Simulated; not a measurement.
A crystal relaxed with r2SCAN in a PAW code has space group Imm2 (No. 44) and a = 4.111 Å, b = 12.466 Å, c = 5.946 Å.

```csv
atom,site,x,y,z
B,2a,0.0000,0.0000,0.0042
Xx,2b,0.5000,0.0000,0.7934
Al,4d,0.5000,0.1633,0.5012
Xx,4d,0.0000,0.1509,0.2250
```

r2SCAN gives an indirect gap of 0.37 eV, from Γ to k = (1/3, 0.336, -0.336); the least direct gap is 0.75 eV at Γ. The HSE06 gap is indirect, 0.76 eV (Γ to k = (1/3, 0.336, -0.336)), below the direct gap of 1.18 eV at Γ. The PBE gap is indirect, 0.21 eV (Γ to G₀–X (0.10 of the way from G₀)), below the direct gap of 0.53 eV at Γ. Meshes: r2SCAN 8×8×8, HSE06 4×4×4, PBE 8×8×8.

Q: Which element is Xx?
A. V
B. N
C. P
D. Sb

A: D. Xx is Sb: Al2BSb3, ordered on the zincblende lattice (Imm2) with 6 atoms a cell. Around B lie 4 Sb at 2.29–2.41 Å; around Sb lie 2 B at 2.41 Å and 2 Al at 2.68 Å; around Al lie 4 Sb at 2.64–2.68 Å; around Sb lie 1 B at 2.29 Å and 3 Al at 2.64–2.67 Å.

Note: simulated data, non-magnetic, for a generated structure that need not be the stable one.

No spin-orbit coupling is included; it can move band edges with weight on the heavy atoms by tenths of an eV.

Where an edge lies off the special points, it is a point of the mesh or the k point where a search put PBE's edge or least direct gap, reused for the other functionals, whose own edges may lie a little apart; PBE's own value is read along its path and can be a few hundredths of an eV high.

Coordinates of k points refer to the reciprocal vectors of the primitive cell of the runs.

Run times: 6 timed runs behind this (inputs of 6 atoms) needed 25 s to 3.4 min of wall time each (median 2 min), on 4 threads of Arm Neoverse V1. Of these: PBE band structure, 25 s; r2SCAN single point, 32 s; r2SCAN relaxation, 1.9 min; PBE relaxation, 2 min; HSE06 single point, 3.1 min. This isn't a like-for-like benchmark. The hosts were shared, and the program was a development build.
